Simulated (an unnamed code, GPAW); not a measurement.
# Ballistic transport through benzoquinonedithiol between two Pt chains, from relaxation to T(E)

How well does benzoquinonedithiol between two Pt chains conduct once its atoms have relaxed, and how much do cheaper levels lose?

Main program and level: GPAW 26.7.0 and the unnamed code; unnamed-code plane waves; relaxation of the junction with the lead ends held; PAW set soft_1, in the first sound run; inputs show where later runs differ.

### 1. The structure

The cell holds 28 atoms: 16 Pt, 2 S, 2 H, 6 C and 2 O. Its edges and angles: a = 11.831 Å, b = 9.000 Å, c = 45.340 Å, α = 90.0°, β = 90.0°, γ = 90.0°. Regions: left lead, 8 atoms (8 Pt); channel, 12 atoms (2 S, 2 H, 6 C and 2 O); right lead, 8 atoms (8 Pt). Vacuum lies along a and b. The structure is stacked along c, and the current runs across the ab planes.

### 2. Relaxation

Transmission follows bond lengths closely, so the atoms between the held lead ends are relaxed first, from a slightly shaken start that lets symmetry break.

The input, input.yaml:

```yaml
crystal:
  lattice:
    - [11.8306257858, 0.0, 0.0]
    - [0.0, 9.0, 0.0]
    - [0.0, 0.0, 45.3400066722]
  atoms:
    - { symbol: Pt, position: [0.5, 0.5, 0.0264666922] }
    - { symbol: Pt, position: [0.5, 0.5, 0.0794000765] }
    - { symbol: Pt, position: [0.5, 0.5, 0.1323334609] }
    - { symbol: Pt, position: [0.5, 0.5, 0.1852668453] }
    - { symbol: Pt, position: [0.5, 0.5, 0.2382002296] }
    - { symbol: Pt, position: [0.5, 0.5, 0.291133614] }
    - { symbol: Pt, position: [0.4969396814, 0.5004378597, 0.3439141551] }
    - { symbol: Pt, position: [0.4986707002, 0.5009711253, 0.3976146611] }
    - { symbol: S, position: [0.3774602219, 0.4960630969, 0.4380695953] }
    - { symbol: H, position: [0.6138332434, 0.5033191457, 0.453328618] }
    - { symbol: C, position: [0.4499639365, 0.4961241153, 0.4724014828] }
    - { symbol: C, position: [0.55891902, 0.4980843992, 0.4730991912] }
    - { symbol: C, position: [0.3842270702, 0.4997808943, 0.4988127701] }
    - { symbol: O, position: [0.2690271012, 0.5030543932, 0.4986224664] }
    - { symbol: O, position: [0.72703109, 0.5057981947, 0.5000729146] }
    - { symbol: C, position: [0.62085368, 0.5040531473, 0.5022572921] }
    - { symbol: C, position: [0.4399912382, 0.4967014822, 0.5265973871] }
    - { symbol: C, position: [0.5499244032, 0.5007275717, 0.529057298] }
    - { symbol: H, position: [0.3854478665, 0.5005069906, 0.5466860151] }
    - { symbol: S, position: [0.6205106735, 0.5001005414, 0.5608721189] }
    - { symbol: Pt, position: [0.4978603082, 0.5025309486, 0.6033222878] }
    - { symbol: Pt, position: [0.5032500164, 0.4946710963, 0.6564433839] }
    - { symbol: Pt, position: [0.5, 0.5, 0.708866386] }
    - { symbol: Pt, position: [0.5, 0.5, 0.7617997704] }
    - { symbol: Pt, position: [0.5, 0.5, 0.8147331547] }
    - { symbol: Pt, position: [0.5, 0.5, 0.8676665391] }
    - { symbol: Pt, position: [0.5, 0.5, 0.9205999235] }
    - { symbol: Pt, position: [0.5, 0.5, 0.9735333078] }
kpoints:
  mp_grid: { grid: [1, 1, 2] }
hamiltonian:
  xc: pbe
  pseudopotentials: { kind: paw, paw: { folder: soft_1 } }
scf:
  occupations: { method: fermi_dirac, width: 0.1 }
relax:
  f_tol: 0.03
  max_steps: 80
  constraints: [{ sites: [0, 1, 2, 3, 4, 5, 22, 23, 24, 25, 26, 27] }]
```

Started as:

```sh
> dft run input.yaml --threads 4 --pin off --max-ram 8192MiB --backend cpu --events-out ev --progress --plain --runs-dir out
```

Numbers of over 12 decimals in the logs are rounded to 6 here.

Log:

```text
Engine: dft, aarch64-unknown-linux-gnu
Pseudopotentials: kind: paw
Pseudopotential: Pt, paw, valence charge 18, recommended cutoff 420 eV (normal), soft_1/Pt.paw
Pseudopotential: S, paw, valence charge 6, recommended cutoff 420 eV (normal), soft_1/S.paw
Pseudopotential: H, paw, valence charge 1, recommended cutoff 420 eV (normal), soft_1/H.paw
Pseudopotential: C, paw, valence charge 4, recommended cutoff 420 eV (normal), soft_1/C.paw
Pseudopotential: O, paw, valence charge 6, recommended cutoff 420 eV (normal), soft_1/O.paw
Functional definition: PBE
  parameter kappa = 0.804
  parameter beta = 0.066725
  exchange = pbe_x(kappa = kappa, mu = beta*pi^2/3)
  correlation = pbe_c(beta = beta)
Crystal: 28 atoms, lattice volume = 4827.606 Å³
Basis set: ecut = 420 eV, 94295 PW (Γ), exchange–correlation on 160×128×640 points (8 copies of the dense FFT grid, shifted against one another)
Bands: 203, of which v1, the nominal top of the filled ones, is band 169 counted from 1 (168 counted from 0)
Symmetry: 1 space group operations
Space group: P1 (ITA 1), of the structure as read, at distance tolerance 1.7e-4 Å
k-points: 2
Non-local potential: Pt, projectors of the file, l = 0: 3, l = 1: 2, l = 2: 2, l = 3: 1
Non-local potential: S, projectors of the file, l = 0: 2, l = 1: 2, l = 2: 1
Non-local potential: H, projectors of the file, l = 0: 2, l = 1: 1
Non-local potential: C, projectors of the file, l = 0: 2, l = 1: 2, l = 2: 1
Non-local potential: O, projectors of the file, l = 0: 2, l = 1: 2, l = 2: 1
PAW form: soft (Blöchl's): semilocal exchange-correlation on the pseudo side does not see the compensation charge
PAW one-centre angular grid: Pt, 590 points (default); XC on 64 Gauss nodes
PAW one-centre angular grid: S, 110 points (default); XC on 64 Gauss nodes
PAW one-centre angular grid: H, 110 points (default); XC on 64 Gauss nodes
PAW one-centre angular grid: C, 110 points (default); XC on 64 Gauss nodes
PAW one-centre angular grid: O, 110 points (default); XC on 64 Gauss nodes
Initial density: superposition of atomic densities (neutral atoms: chi_scale 0, normalization atom)
Initial wavefunctions: pseudopotential atomic-orbital guess
Functional: x = pbe(κ = 0.804, μ = 0.219515), c = pbe(β = 0.066725)
SCF iter   1: F=—  HF=-204841.952306 eV  |F-HF|=—  |Δ(HF+E_count)|=         —  Δρ=3.27e-2  dr2=1.14e2  ethr=3.10e-3  ⟨swp⟩=7.5  Hψ=1880  notcnv=0  defer=3
preconditioner: auto → LDOS  [metal: Δε(μ)=0.143 eV  Ē_g=5.550 eV  σ=0.100 eV  W_gap=0.31  n_scr=430 (ndim 8)  ℏωp=7.6 eV  f_vac=0.796  D(μ)=25.00/eV (n_scr^D=72)  β→1.0]
SCF iter   2: F=—  HF=-204908.963458 eV  |F-HF|=—  |Δ(HF+E_count)|=    6.70e1  Δρ=8.18e-2  dr2=1.61e3  ethr=3.10e-3  ⟨swp⟩=9.0  Hψ=1405  notcnv=0  defer=20  recentre
SCF iter   3: F=—  HF=-204835.996738 eV  |F-HF|=—  |Δ(HF+E_count)|=    7.30e1  Δρ=2.41e-2  dr2=9.11e1  ethr=3.10e-3  ⟨swp⟩=4.0  Hψ=1244  notcnv=0  defer=40
SCF iter   4: F=—  HF=-204828.327359 eV  |F-HF|=—  |Δ(HF+E_count)|=    7.67e0  Δρ=1.06e-2  dr2=3.90e1  ethr=3.10e-3  ⟨swp⟩=4.5  Hψ=777  notcnv=0  defer=18
SCF iter   5: F=—  HF=-204826.127196 eV  |F-HF|=—  |Δ(HF+E_count)|=    2.20e0  Δρ=5.72e-3  dr2=1.00e1  ethr=3.10e-3  ⟨swp⟩=2.0  Hψ=696  notcnv=0  defer=18
SCF iter   6: F=—  HF=-204826.194314 eV  |F-HF|=—  |Δ(HF+E_count)|=   6.71e-2  Δρ=1.98e-2  dr2=5.62e1  ethr=2.97e-3  ⟨swp⟩=2.0  Hψ=701  notcnv=0  defer=26  recentre
SCF iter   7: F=—  HF=-204825.506704 eV  |F-HF|=—  |Δ(HF+E_count)|=   6.88e-1  Δρ=4.76e-3  dr2=2.95e0  ethr=2.97e-3  ⟨swp⟩=2.0  Hψ=699  notcnv=0  defer=18
SCF iter   8: F=—  HF=-204825.245920 eV  |F-HF|=—  |Δ(HF+E_count)|=   2.61e-1  Δρ=2.46e-3  dr2=5.21e-1  ethr=8.72e-4  ⟨swp⟩=2.0  Hψ=686  notcnv=0  defer=22
SCF iter   9: F=—  HF=-204825.251018 eV  |F-HF|=—  |Δ(HF+E_count)|=   5.10e-3  Δρ=1.40e-3  dr2=7.35e-1  ethr=1.54e-4  ⟨swp⟩=2.0  Hψ=629  notcnv=0  defer=22
SCF iter  10: F=—  HF=-204825.218321 eV  |F-HF|=—  |Δ(HF+E_count)|=   3.27e-2  Δρ=5.81e-4  dr2=3.05e-2  ethr=1.54e-4  ⟨swp⟩=3.0  Hψ=619  notcnv=0  defer=20
SCF iter  11: F=—  HF=-204825.217264 eV  |F-HF|=—  |Δ(HF+E_count)|=   1.06e-3  Δρ=3.41e-4  dr2=1.29e-2  ethr=9.02e-6  ⟨swp⟩=2.0  Hψ=472  notcnv=0  defer=20
SCF iter  12: F=—  HF=-204825.216905 eV  |F-HF|=—  |Δ(HF+E_count)|=   3.59e-4  Δρ=1.54e-4  dr2=2.53e-3  ethr=3.83e-6  ⟨swp⟩=2.0  Hψ=542  notcnv=0  defer=20
SCF iter  13: F=—  HF=-204825.216652 eV  |F-HF|=—  |Δ(HF+E_count)|=   2.53e-4  Δρ=6.42e-5  dr2=6.36e-4  ethr=7.50e-7  ⟨swp⟩=2.0  Hψ=534  notcnv=0  defer=20
SCF iter  14: F=—  HF=-204825.216699 eV  |F-HF|=—  |Δ(HF+E_count)|=   4.72e-5  Δρ=2.87e-5  dr2=8.48e-5  ethr=1.88e-7  ⟨swp⟩=2.0  Hψ=585  notcnv=0  defer=20
SCF iter  15: F=-204825.216705 eV  HF=-204825.216714 eV  |F-HF|=8.51e-6  |Δ(HF+E_count)|=   1.40e-5  Δρ=1.07e-5  dr2=1.49e-5  ethr=6.66e-9  ⟨swp⟩=3.0  Hψ=1418  notcnv=0
SCF 1 converged in 15 iterations: F = -204825.216705 eV  dr2 = 1.49e-5
  greatest PAW one-centre occupation: 1.000 electrons in one spin orbital (limit 2), on the Pt atom at site 21 (counted from 0), in its partial waves of l = 0
relax step   1: F+E_penalty+E_count = -204825.21670500 eV  Δ(F+E_penalty+E_count) = +0.000e0 eV  max|allowed force component| = 6.392e0 eV/Å  Δτ_max = 0.0000 Å  (15 SCF iters, dr2 threshold 2.25e-5 eV, accepted)
Initial density: handed on by an earlier stage of this run
Initial wavefunctions: those handed on with the density
iter 1 solved again at ethr=3.89e-4 eV; its pass at ethr=3.10e-3 eV (dr2=1.32e0 eV) is discarded
SCF iter   1: F=—  HF=-204826.586444 eV  |F-HF|=—  |Δ(HF+E_count)|=         —  Δρ=6.70e-3  dr2=1.32e0  ethr=3.89e-4  ⟨swp⟩=1.5  Hψ=1575  notcnv=0  defer=19
preconditioner: auto → LDOS  [metal: Δε(μ)=0.050 eV  Ē_g=5.661 eV  σ=0.100 eV  W_gap=0.12  n_scr=430 (ndim 8)  ℏωp=7.7 eV  f_vac=0.805  D(μ)=33.45/eV (n_scr^D=126)  β→1.0]
SCF iter   2: F=—  HF=-204826.498026 eV  |F-HF|=—  |Δ(HF+E_count)|=   8.84e-2  Δρ=2.23e-3  dr2=3.33e-1  ethr=3.89e-4  ⟨swp⟩=3.0  Hψ=853  notcnv=0  defer=19
SCF iter   3: F=—  HF=-204826.431808 eV  |F-HF|=—  |Δ(HF+E_count)|=   6.62e-2  Δρ=7.93e-4  dr2=4.73e-2  ethr=9.86e-5  ⟨swp⟩=2.0  Hψ=735  notcnv=0  defer=20
SCF iter   4: F=—  HF=-204826.422925 eV  |F-HF|=—  |Δ(HF+E_count)|=   8.88e-3  Δρ=1.86e-4  dr2=3.25e-3  ethr=1.40e-5  ⟨swp⟩=2.0  Hψ=600  notcnv=0  defer=20
SCF iter   5: F=—  HF=-204826.422820 eV  |F-HF|=—  |Δ(HF+E_count)|=   1.05e-4  Δρ=8.56e-5  dr2=9.48e-4  ethr=9.62e-7  ⟨swp⟩=2.5  Hψ=602  notcnv=0  defer=20
SCF iter   6: F=—  HF=-204826.422873 eV  |F-HF|=—  |Δ(HF+E_count)|=   5.33e-5  Δρ=3.90e-5  dr2=1.38e-4  ethr=2.80e-7  ⟨swp⟩=2.0  Hψ=530  notcnv=0  defer=20
[...]
SCF iter   4: F=—  HF=-204826.836426 eV  |F-HF|=—  |Δ(HF+E_count)|=   3.80e-3  Δρ=2.01e-4  dr2=4.90e-3  ethr=9.07e-6  ⟨swp⟩=2.0  Hψ=626  notcnv=0  defer=26
SCF iter   5: F=—  HF=-204826.836315 eV  |F-HF|=—  |Δ(HF+E_count)|=   1.11e-4  Δρ=8.78e-5  dr2=1.02e-3  ethr=1.45e-6  ⟨swp⟩=2.0  Hψ=565  notcnv=0  defer=26
SCF iter   6: F=—  HF=-204826.836379 eV  |F-HF|=—  |Δ(HF+E_count)|=   6.33e-5  Δρ=4.04e-5  dr2=1.38e-4  ethr=3.03e-7  ⟨swp⟩=2.0  Hψ=493  notcnv=0  defer=26
SCF iter   7: F=-204826.836390 eV  HF=-204826.836397 eV  |F-HF|=6.94e-6  |Δ(HF+E_count)|=   1.78e-5  Δρ=1.77e-5  dr2=3.03e-5  ethr=2.96e-8  ⟨swp⟩=3.0  Hψ=1449  notcnv=0
SCF 3 converged in 7 iterations: F = -204826.836390 eV  dr2 = 3.03e-5
  greatest PAW one-centre occupation: 1.000 electrons in one spin orbital (limit 2), on the Pt atom at site 6 (counted from 0), in its partial waves of l = 0
relax step   3: F+E_penalty+E_count = -204826.83638968 eV  Δ(F+E_penalty+E_count) = -4.135e-1 eV  max|allowed force component| = 1.275e0 eV/Å  Δτ_max = 0.1952 Å  (7 SCF iters, dr2 threshold 1.00e-4 eV, accepted)
[...]
relax step   4: F+E_penalty+E_count = -204827.04287786 eV  Δ(F+E_penalty+E_count) = -2.065e-1 eV  max|allowed force component| = 4.662e-1 eV/Å  Δτ_max = 0.1976 Å  (6 SCF iters, dr2 threshold 1.00e-4 eV, accepted)
[...]
relax step   5: F+E_penalty+E_count = -204827.16083079 eV  Δ(F+E_penalty+E_count) = -1.180e-1 eV  max|allowed force component| = 2.705e-1 eV/Å  Δτ_max = 0.1941 Å  (8 SCF iters, dr2 threshold 2.38e-5 eV, accepted)
[...]
relax step   6: F+E_penalty+E_count = -204827.18706760 eV  Δ(F+E_penalty+E_count) = -2.624e-2 eV  max|allowed force component| = 1.998e-1 eV/Å  Δτ_max = 0.0493 Å  (7 SCF iters, dr2 threshold 9.78e-6 eV, accepted)
[...]
relax step   7: F+E_penalty+E_count = -204827.21920002 eV  Δ(F+E_penalty+E_count) = -3.213e-2 eV  max|allowed force component| = 1.391e-1 eV/Å  Δτ_max = 0.1252 Å  (8 SCF iters, dr2 threshold 1.34e-5 eV, accepted)
[...]
relax step   8: F+E_penalty+E_count = -204827.22224085 eV  Δ(F+E_penalty+E_count) = -3.041e-3 eV  max|allowed force component| = 7.190e-2 eV/Å  Δτ_max = 0.0389 Å  (7 SCF iters, dr2 threshold 9.39e-6 eV, accepted)
[...]
relax step   9: F+E_penalty+E_count = -204827.22331215 eV  Δ(F+E_penalty+E_count) = -1.071e-3 eV  max|allowed force component| = 1.371e-2 eV/Å  Δτ_max = 0.0230 Å  (8 SCF iters, dr2 threshold 1.38e-6 eV, accepted)
iter 1 solved again at ethr=1.51e-10 eV; its pass at ethr=3.10e-3 eV (dr2=5.12e-7 eV) is discarded
SCF iter   1: F=—  HF=-204827.223196 eV  |F-HF|=—  |Δ(HF+E_count)|=         —  Δρ=2.01e-6  dr2=5.10e-7  ethr=1.51e-10  ⟨swp⟩=1.0  Hψ=952  notcnv=0  defer=26
preconditioner: auto → LDOS  [metal: Δε(μ)=0.014 eV  Ē_g=5.684 eV  σ=0.100 eV  W_gap=0.03  n_scr=430 (ndim 8)  ℏωp=7.7 eV  f_vac=0.805  D(μ)=35.91/eV (n_scr^D=130)  β→1.0]
SCF iter   2: F=—  HF=-204827.223312 eV  |F-HF|=—  |Δ(HF+E_count)|=   1.17e-4  Δρ=1.27e-6  dr2=1.64e-7  ethr=1.51e-10  ⟨swp⟩=3.0  Hψ=598  notcnv=0  defer=26
SCF iter   3: F=-204827.223312 eV  HF=-204827.223313 eV  |F-HF|=2.47e-8  |Δ(HF+E_count)|=   5.27e-8  Δρ=9.65e-7  dr2=9.65e-8  ethr=2.96e-11  ⟨swp⟩=5.0  Hψ=1272  notcnv=0
SCF 10 converged in 3 iterations: F = -204827.223312 eV  dr2 = 9.65e-8
relax step  10: F+E_penalty+E_count = -204827.22331248 eV  Δ(F+E_penalty+E_count) = -3.253e-7 eV  max|allowed force component| = 1.381e-2 eV/Å  Δτ_max = 0.0000 Å  (3 SCF iters, accepted)
SCF converged after 3 iterations
Free energy (F): -204827.223312 eV
Harris-Foulkes:  -204827.223313 eV  (|F-HF|=2.47e-8)
Internal energy: -204826.041082 eV  (E = F + TS)
E sigma→0 (E₀):  -204826.632197 eV
Entropy (-TS):   -1.182231 eV (-42.223 meV/atom)
Fermi energy:    -4.368970 eV
--- Per-component energies (eV) ---
  E_band       = -10217.354661
  E_kinetic    = 10618.544994
  E_local      = -113608.315260  (includes V_loc(G=0)·N_el)
  E_nonlocal   = 3599.936254
  E_hartree    = 49712.292706
  E_xc         = -4280.371867
  E_vxc        = -4976.850210  (∫ρ·V_xc dr)
  E_paw        = -153903.021902  (= ΣΔE_a)
  E_vpaw       = -5275.292034  (= ΣTr[D̂ρ^β])
  E_aug_tail   = 0.017271  (compensation charges beyond the density's cutoff)
  E_ewald      = 3034.876722
  E_smearing   = -1.182231  (= −TS)
  E_closure    = 0.000000  (closes the sum)
  Σ components = -204827.223312   (vs F -204827.223312, Δ=0.00e0)
--- Forces (eV/Å), atoms counted from 1 ---
  atom   1  Pt     0.04898938     0.00146249     0.00365439
  atom   2  Pt     0.06957602     0.00017998    -0.04523775
  atom   3  Pt    -0.02877278    -0.00273531    -0.00069742
  atom   4  Pt    -0.09297165    -0.00406466     0.07240288
  atom   5  Pt    -0.13190789    -0.00425993     0.06545175
  atom   6  Pt     0.23767635     0.00960429     0.05298621
  atom   7  Pt    -0.00181408     0.00035094     0.00512547
  atom   8  Pt    -0.00487451     0.00092100     0.00016539
  atom   9  S      0.00008490    -0.00055081    -0.00757819
  atom  10  H     -0.00508235    -0.00212604    -0.00429129
  atom  11  C     -0.00139408    -0.00222676     0.00236801
  atom  12  C      0.00826479     0.00033275    -0.00075100
  atom  13  C      0.00384634    -0.00147949    -0.00723461
  atom  14  O      0.00448852    -0.00051877     0.00405613
  atom  15  O     -0.00617320     0.00009076    -0.00441911
  atom  16  C     -0.00170874    -0.00078150     0.01381187
  atom  17  C     -0.01291795     0.00394611    -0.00180074
  atom  18  C      0.00174398    -0.00061397    -0.00895412
  atom  19  H      0.00778538    -0.00101110     0.00683003
  atom  20  S      0.00095193     0.00159891     0.00813667
  atom  21  Pt     0.00576847    -0.00340267    -0.00097918
  atom  22  Pt     0.00157010     0.00042421    -0.00459304
  atom  23  Pt    -0.23743820     0.01922624    -0.05265602
  atom  24  Pt     0.13130801    -0.00867802    -0.06582158
  atom  25  Pt     0.09263222    -0.00835640    -0.07232370
  atom  26  Pt     0.02868648    -0.00414321     0.00079479
  atom  27  Pt    -0.06938551     0.00320796     0.04522749
  atom  28  Pt    -0.04892615     0.00363667    -0.00367177
  max |Σ_I F_I| component: 3.37e-5 eV/Å
--- Relaxed structure (10 steps of the walk, 10 accepted, 0 SCFs on fresh bases) ---
  F+E_penalty+E_count = -204827.22331248 eV   max|allowed force component| = 1.381e-2 eV/Å
  atoms:
    - { symbol: Pt, position: [0.5, 0.5, 0.0264666922] }
    - { symbol: Pt, position: [0.5, 0.5, 0.0794000765] }
    - { symbol: Pt, position: [0.5, 0.5, 0.1323334609] }
    - { symbol: Pt, position: [0.5, 0.5, 0.185267] }
    - { symbol: Pt, position: [0.5, 0.5, 0.238200] }
    - { symbol: Pt, position: [0.5, 0.5, 0.291133614] }
    - { symbol: Pt, position: [0.424761, 0.495606, 0.340441] }
    - { symbol: Pt, position: [0.490864, 0.499894, 0.391307] }
    - { symbol: S, position: [0.398315, 0.498440, 0.433437] }
    - { symbol: H, position: [0.643748, 0.500637, 0.459122] }
    - { symbol: C, position: [0.465135, 0.498702, 0.468380] }
    - { symbol: C, position: [0.577021, 0.499690, 0.475727] }
    - { symbol: C, position: [0.379860, 0.497757, 0.493563] }
    - { symbol: O, position: [0.277721, 0.497165, 0.488911] }
    - { symbol: O, position: [0.721911, 0.500530, 0.511083] }
    - { symbol: C, position: [0.619772, 0.499619, 0.506429] }
    - { symbol: C, position: [0.422612, 0.497634, 0.524268] }
    - { symbol: C, position: [0.534493, 0.498455, 0.531619] }
    - { symbol: H, position: [0.355832, 0.496841, 0.540859] }
    - { symbol: S, position: [0.601319, 0.498040, 0.566559] }
    - { symbol: Pt, position: [0.508831, 0.501382, 0.608693] }
    - { symbol: Pt, position: [0.574859, 0.491947, 0.659538] }
    - { symbol: Pt, position: [0.5, 0.5, 0.708866386] }
    - { symbol: Pt, position: [0.5, 0.5, 0.761800] }
    - { symbol: Pt, position: [0.5, 0.5, 0.814733] }
    - { symbol: Pt, position: [0.5, 0.5, 0.8676665391] }
    - { symbol: Pt, position: [0.5, 0.5, 0.9205999235] }
    - { symbol: Pt, position: [0.5, 0.5, 0.9735333078] }
```

It took 5.6 min on 4 threads of Arm Neoverse V2, shared host; peak memory 5.5 GiB; 22 min of CPU time.

The steps of the relaxation:

```tsv
step	energy less that of the first step (eV)	largest force component (eV/Å)
1	0.0000	6.3918
2	-1.2062	3.8508
3	-1.6197	1.2752
4	-1.8262	0.4662
5	-1.9441	0.2705
6	-1.9704	0.1998
7	-2.0025	0.1391
8	-2.0055	0.0719
9	-2.0066	0.0137
10	-2.0066	0.0138
```

The atoms that moved most (Å):

```tsv
atom	dx	dy	dz	length
Pt7	-0.854	-0.043	-0.157	0.869
Pt22	0.847	-0.025	0.140	0.859
O15	-0.061	-0.047	0.499	0.505
O14	0.103	-0.053	-0.440	0.455
H10	0.354	-0.024	0.263	0.441
H19	-0.350	-0.033	-0.264	0.440
S20	-0.227	-0.019	0.258	0.344
S9	0.247	0.021	-0.210	0.325
```

This step gave:

```
free energy         : -204827.2233 eV
smearing term TS    : 1.182 eV
symmetry operations : 1
```

The relaxation lowered the energy of the cell by 2.01 eV.

[end of part 1 of 4]

[Logs are printed without paths, hosts, clocks, repeated set-up lines and the standing remarks that a program may print on its own settings, such as how far it seeks lower states.]

[Hosts, paths, dates, database ids (printed as entryN), source tags and the programs' standing remarks are cut or masked in the printed files.]
